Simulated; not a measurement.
**PbO: Field gradients at the nuclei**

The cell is a COD entry, ions relaxed with PBE at fixed cell.

Space group Pbcm (No. 57); a = 5.8931, b = 5.4904, c = 4.7528 Å.

```csv
site,Wyckoff,site symmetry,x,y,z
Pb,4d,..m,0.2330,0.9919,0.2500
O,4d,..m,0.8601,0.0882,0.2500
```

One atom of each set is listed.

Method: Kohn–Sham DFT, r2SCAN, plane waves and PAW, scalar-relativistic, 500 eV cutoff, Γ-centred 6×6×7 k-points, Fermi–Dirac smearing 0.01 eV.

Conventions: |V_zz| ≥ |V_yy| ≥ |V_xx|, η = (V_xx − V_yy)/V_zz, C_Q = eQV_zz/h.

¹⁷O: I = 5/2, Q = -25.58 mb. Nuclear quadrupole moments: year-2017 set (Pyykkö).

| site | atoms | first shell | V_zz (10²¹ V/m²) | η | C_Q (MHz) |
| --- | --- | --- | --- | --- | --- |
| Pb | 4 | 4 O at 2.26–2.48 Å; also 1 O at 3.32 Å | -37.9 | 0.21 | – |
| O | 4 | 4 Pb at 2.26–2.48 Å; also 1 Pb at 3.32 Å | 3.30 | 0.24 | -2.04 |

At Pb V_zz points towards the open side of its shell (within 8°).

Pb has no stable isotope with a ground-state quadrupole moment in the table, so no C_Q is given.

The largest force is 0.4 eV/Å, so the atoms aren't at the calculated equilibrium and relaxing them would move these values. Spin–orbit coupling is left out, which by the program's warning shifts gradients at and beside heavy atoms such as Pb by some per cent, and by up to a factor of two.

The run took 2.7 min of wall time (2.7 min of CPU time) and 0.94 GiB at its peak, on 1 thread of Arm Neoverse N1 (aarch64; 36 cores open to the job, memory cap 3.0 GiB, no GPU), a shared host with a load of 0.8 a core.
